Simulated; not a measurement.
Crystal: HfGe.

```
CELL_PARAMETERS angstrom
3.59577 0.00000 0.00000
0.00000 3.59577 0.00000
0.00000 0.00000 3.59577
ATOMIC_POSITIONS crystal
Hf 0.00000 0.00000 0.00000
Ge 0.50000 0.50000 0.50000
```

The cell was built by a generator and needn't be a form met in nature.

```yaml
Program: an electronic-structure code
Task: relaxation of cell and atoms
Functional: HF
Potentials_or_basis: built-in PAW
Cutoff: "420 eV (not typed: the program's choice for these potentials)"
k_mesh: 4 × 4 × 4
Occupations: fermi-dirac, width 0.05 eV
Spin: no spin polarisation
```

At the start: volume 23.25 Å³/atom.

Q: How do energy, volume and symmetry change on relaxing?

A: It ends after 7 steps and the volume is 20.69 Å³/atom (-11.0 %); space group Pm-3m (No. 221, to 0.05 Å).

Step by step:
```csv
step,energy change (eV),largest force (eV/Å),volume (Å³)
1,0.0000,0.0000,46.49
2,-0.1753,0.0000,40.02
3,-0.1885,0.0000,41.70
4,-0.1897,0.0000,41.45
5,-0.1807,0.0000,41.45
6,-0.1810,0.0000,41.37
7,-0.1810,0.0000,41.37
```

Final structure:
```yaml
crystal:
  lattice:
    - [3.45864, 0.00000, 0.00000]
    - [0.00000, 3.45864, 0.00000]
    - [0.00000, 0.00000, 3.45864]
  atoms:
    - { symbol: Hf, position: [0.00000, 0.00000, 0.00000] }
    - { symbol: Ge, position: [0.50000, 0.50000, 0.50000] }
```

Caveat: the k mesh is coarse (spacing up to 0.44 Å⁻¹), so the values aren't converged, least of all with exact exchange; the plane-wave basis is chosen anew once the cell has moved, so the energies of steps on either side of that aren't comparable; the pressure holds a Pulay correction of +0.4 GPa for the finite cutoff; the PAW data sets come from PBE, with cores solved anew for the run's functional, which leaves a small shift of forces and pressure.

Run time: the HF cell relaxation behind this (2 atoms in its input) took 2.6 min (wall time) on one NVIDIA H100 GPU, with 2 threads of AMD EPYC 7R13 (Zen 3). The host was shared with other jobs. The program was a development build.
